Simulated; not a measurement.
## Two states of VClO

```
CELL_PARAMETERS angstrom
7.74554 0.00000 0.00000
-0.06032 -3.52488 0.00000
0.00000 0.00000 18.91780
ATOMIC_POSITIONS crystal
V 0.07826 0.51460 0.44931
V 0.94293 0.00785 0.54665
O 0.94622 0.00867 0.45261
O 0.06529 0.49283 0.54522
Cl 0.31721 0.99202 0.45061
Cl 0.71455 0.47386 0.55069
```

Method: PBE, dipole correction along c with an applied field of 0.101 V/Å; PAW, plane waves to 420 eV, 3×5×1 (shifted by 0, 0.5, 0 steps) mesh, fermi-dirac occupations (width 0.1 eV), atoms fixed.

State A: V1 up, V2 down (collinear spin). State B: V1 up, V2 up (collinear spin).

Problem. Which state is lower, and how do they differ?

Solution. State B is lower by 48.7 meV an atom at zero smearing; in free energy at this smearing B lies -44.5 meV an atom from A.

```json
{"state": "A", "free energy (meV/atom)": "44.5", "largest moment in a small sphere (μB)": "1.28", "net moment (μB/cell)": "0.35", "gap on mesh (eV)": "metal", "pressure (GPa)": "-0.5", "largest force (eV/Å)": "1.45"}
{"state": "B", "free energy (meV/atom)": "0.0", "largest moment in a small sphere (μB)": "1.48", "net moment (μB/cell)": "4.00", "gap on mesh (eV)": "0.11", "pressure (GPa)": "-0.4", "largest force (eV/Å)": "1.53"}
```

Origin: a slab in vacuum, so it need not be a known compound. Caveats: the exchange-correlation potential is rough where the density is thin; semilocal functionals often miss the gap of such magnets; the k mesh is coarse if the cell is a metal; atoms or cell far from equilibrium; the gap is not wide against the smearing; stress is the mean over slab and vacuum.

Cost: of two timed runs behind this (inputs of 6 atoms), the shorter took 3.4 min of wall time and the longer 3.8 min, on one thread (processor not recorded). The program was a development build.
